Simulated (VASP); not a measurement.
A run of VASP 6.6.1 is set up as follows.

Contents of POSCAR:

```
BiTeBr
1.0
    4.2005375743      0.0000000000      0.0000000000
   -2.1002687872      3.6377722489      0.0000000000
    0.0000000000      0.0000000000     31.0286717608
Bi Te Br
1 1 1
Direct
    0.3333333333      0.6666666667      0.2917932259
    0.6666666667      0.3333333333      0.3510240669
    0.6666666667      0.3333333333      0.2273456394
```

Contents of INCAR.step1:

```
SYSTEM = BiTeBr
PREC     = Accurate       ! precision mode
ENCUT    = 520            ! plane-wave cutoff, eV
ISMEAR   = 0              ! smearing method
SIGMA    = 0.01           ! smearing width, eV
LREAL    = .FALSE.        ! projectors in reciprocal space
LASPH    = .TRUE.         ! aspherical terms in the spheres
NELM     = 100            ! most SCF steps
LDIPOL   = .TRUE.       
IDIPOL   = 3            
DIPOL    = 0.5 0.5 0.290
NBANDS   = 21             ! bands
GGA      = PE             ! functional
ALGO     = Normal         ! electronic algorithm
EDIFF    = 1E-4           ! SCF threshold, eV
LWAVE    = .TRUE.         ! write WAVECAR
LCHARG   = .FALSE.        ! write CHGCAR
```

Contents of INCAR.step2:

```
SYSTEM = BiTeBr
PREC     = Accurate       ! precision mode
ENCUT    = 520            ! plane-wave cutoff, eV
EDIFF    = 1E-6           ! SCF threshold, eV
ISMEAR   = 0              ! smearing method
SIGMA    = 0.01           ! smearing width, eV
LREAL    = .FALSE.        ! projectors in reciprocal space
LASPH    = .TRUE.         ! aspherical terms in the spheres
NELM     = 100            ! most SCF steps
ALGO     = Normal         ! electronic algorithm
ISIF     = 2              ! what is computed and relaxed
LWAVE    = .FALSE.        ! write WAVECAR
LCHARG   = .FALSE.        ! write CHGCAR
LDIPOL   = .TRUE.       
IDIPOL   = 3            
DIPOL    = 0.5 0.5 0.290
METAGGA  = R2SCAN         ! meta-GGA
LMIXTAU  = .TRUE.       
NBANDS   = 21             ! bands
ISTART   = 1
```

The input KPOINTS:

```
regular mesh
0
G
  6 6 1
  0 0 0
```

Potentials or basis: VASP PAW PBE potentials, release 64 (Bi_d, Te, Br).

Command:

```console
$ cat potpaw_PBE.64/Bi_d/POTCAR potpaw_PBE.64/Te/POTCAR potpaw_PBE.64/Br/POTCAR > POTCAR
$ cp INCAR.step1 INCAR
$ mpirun -np 1 vasp_std > vasp.out
$ cp INCAR.step2 INCAR
$ mpirun -np 1 vasp_std > vasp.out
```

**Question.** Estimate the band gap on the k mesh.

**Answer.** 2.09 eV, indirect (least direct gap 2.50 eV).

**Question.** What does it give for the largest force?

**Answer.** 0.014 eV/Å.

Forces on the atoms (eV/Å):
```
Bi   0.000  0.000 -0.014
Te   0.000  0.000  0.014
Br   0.000  0.000  0.000
```

Caveat: the PAW data sets were made with another functional, which shifts forces and pressure a little; spin-orbit coupling is left out, which as a rule narrows the gap of such compounds by several tenths of an eV. r2SCAN opens gaps a little over a GGA but as a rule still falls short of measured ones.

Cost: the r2SCAN single point behind this (3 atoms in its input) took 6.6 min (wall time) on one MPI rank of Intel Xeon Platinum 8488C (Sapphire Rapids). The host was shared with other jobs.
